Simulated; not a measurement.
MnSe across functionals

```xyz
2
Lattice="0.0000 2.6897 2.6897 2.6897 0.0000 2.6897 2.6897 2.6897 0.0000" Properties=species:S:1:pos:R:3 pbc="T T T"
Mn    0.0000    0.0000    0.0000
Se    2.6897    2.6897    2.6897
```

Atoms are numbered in the order listed.

The conventional cell has a = 5.379 Å, b = 5.379 Å, c = 5.379 Å, α = 90.00°, β = 90.00°, γ = 90.00°. Mn (atom 1) is surrounded by 6 Se at 2.69 Å. Around Se (atom 2) lie 6 Mn at 2.69 Å.

The cell was built from the rocksalt type and relaxed in the same program, and has space group Fm-3m; it needn't be a known or the stable phase.

Other magnetic orders may lie lower; this is the state that the run reached.

One fixed cell is solved with several functionals by all-electron LAPW, scalar-relativistically. A positive pressure means that the functional wants a larger cell.

Settings: a Γ-centred 15×15×15 k mesh, Fermi–Dirac smearing of 0.05 eV, basis error target 0.25 meV/atom, spin-polarised from start moments Mn1 4 μB.

```
setting  P (GPa)  spin moment on Mn1 (μB)  lowest spin-up level at Γ above −25 eV, from the valence-band top or, without a gap, the Fermi level (eV)
    PBE     0.02                     4.31                                                                                                     -14.80
    LDA    -7.94                        ?                                                                                                     -14.77
 PBEsol    -4.13                     4.29                                                                                                     -14.81
 r²SCAN        ?                     4.61                                                                                                     -15.40
```

Fill in "spin moment on Mn1 (μB)" for the row "LDA".

4.19.

What belongs in the row "r²SCAN", column "P (GPa)"?

3.66.

Cost: 4 timed runs behind this (inputs of 2 atoms) took 47 s to 3.3 min of wall time each, on one thread (processor not recorded). The program was a development build.
